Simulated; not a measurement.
# DyBe: from a guess to a relaxed structure

Computed with an electronic-structure code, DFT PBE, scalar-relativistic, plane waves, PAW, and for the lanthanide a 4f-in-core norm-conserving potential. Cutoff 630 eV, Gaussian smearing, Γ-centred meshes. Cell and atoms relax first on a coarse mesh, the cell is then made exact in the group found at 0.06 to 0.08 Å, and last on a converged mesh; the steps can't lower the symmetry of their start. No spin polarisation.

The guess for DyBe was made by a generator: species swapped into a database cell of FeNi (P4/mmm, No. 123), with Dy on the Fe sites and Be on the Ni sites. Its size is a rough estimate.

```
Dy Be
1.0
     2.92743    0.00000    0.00000
     0.00000    2.92743    0.00000
     0.00000    0.00000    4.13978
Dy Be
1 1
Direct
  0.00000 0.00000 0.00000
  0.50000 0.50000 0.50000
```

Formation energies are uncorrected and refer to the elements' standard structures at the same level.

Q: Describe the relaxed structure.

A: The symmetry goes from P4/mmm (No. 123) to Pm-3m (No. 221). The end has the caesium chloride type. The volume per atom grows by 10.6 %, from 17.7 to 19.6 Å³. The shortest distance goes from 2.93 Å (Dy–Be, Be–Be and Dy–Dy) to 2.94 Å (Dy–Be). Conventional cell: a = 3.398 Å. Dy has 8 Be at 2.94 Å and 6 Dy at 3.40 Å; Be is surrounded by 8 Dy at 2.94 Å and 6 Be at 3.40 Å.

```yaml
crystal:
  lattice:
    - [3.39775, 0.00000, 0.00000]
    - [0.00000, 3.39775, 0.00000]
    - [0.00000, 0.00000, 3.39775]
  atoms:
    - { symbol: Dy, position: [0.00000, 0.00000, 0.00000] }
    - { symbol: Be, position: [0.50000, 0.50000, 0.50000] }
```

Q: Give its energy and gap.

A: The formation energy is +0.12 eV/atom. The gap on the 14×14×14 mesh of the 2-atom cell is 0 eV (a metal).

It can't be a ground state, since the elements alone are lower.

The last run used Gaussian smearing of 0.10 eV. A later test with randomly moved atoms came back to the same energy, though modes that don't fit the test's cell weren't probed. Another cell of the same search, in P6_3/mmc, lies 97 meV/atom lower, so this cell isn't the stable form at this level.

The lanthanide is trivalent by construction, without f bands, f moments or other valences. The reference runs of the other elements, and any phases without the lanthanide, used 420 eV, which shifts energies against them by under 10 meV/atom. The lanthanide's reference is the lowest of its hcp, dhcp and fcc cells.

Cost: 3 of the runs behind this (PBE cell relaxation; inputs of 2 to 4 atoms) took 11 s to 4.6 min of wall time each, on one thread of Intel Xeon Platinum 8375C (Ice Lake). Launch command: `dft run input.yaml --threads 1 --pin off --max-ram 2816MiB --backend cpu --events-out ev --progress --plain --runs-dir out`. The hosts were shared with other jobs. The program was a development build.
